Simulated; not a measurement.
Level of theory: DFT PBE, scalar-relativistic, plane waves, PAW. Settings: cutoff 420 eV, Γ-centred meshes spaced at most about 0.3 Å⁻¹, and about 0.25 Å⁻¹ or finer for metals (2π included), Gaussian smearing. No spin polarisation.

All energies are static (0 K, no zero-point motion).

Compare these two cells of Y₂Be₂Pb, each relaxed at this level.

A.

Space group C2/m (No. 12). a = 12.822 Å, b = 3.718 Å, c = 10.378 Å, α = 90.00°, β = 119.96°, γ = 90.00°
```tsv
atom	site	symmetry	x	y	z
Y	4i	m	0.1409	0.5000	0.7315
Y	4i	m	0.9097	0.5000	0.8129
Be	4i	m	0.2843	0.0000	0.9698
Be	4i	m	0.8783	0.0000	0.0155
Pb	4i	m	0.1253	0.0000	0.4639
```

B.

Space group P4/mmm (No. 123). a = 5.350 Å, b = 5.350 Å, c = 3.976 Å, α = 90.00°, β = 90.00°, γ = 90.00°
| atom | site | symmetry | x | y | z |
| --- | --- | --- | --- | --- | --- |
| Y | 2e | mmm. | 0.0000 | 0.5000 | 0.5000 |
| Be | 2h | 4mm | 0.5000 | 0.5000 | 0.2526 |
| Pb | 1a | 4/mmm | 0.0000 | 0.0000 | 0.0000 |

**Question.** Which is lower in energy, and by how much?

**Answer.** A is lower, by 287 meV/atom. A has space group C2/m (No. 12), 21.4 Å³/atom and no gap on its mesh; B has space group P4/mmm (No. 123), 22.8 Å³/atom and no gap. Counting all near atoms (those within 1.25 times the shortest distance at each site; a plus sign parts nearer from farther groups; a slash parts the counts of unlike sites), A has Y 8/10, Be 3/5, Pb 12 and B has Y 4+4, Be 2, Pb 8+10. The denser one is the lower, and pressure would at first widen the difference. Origin: A, invented, then shaken at random and relaxed again; B, invented.

These runs have no spin–orbit coupling, which can matter for Pb. Cells relaxed within their symmetry can be saddle points.
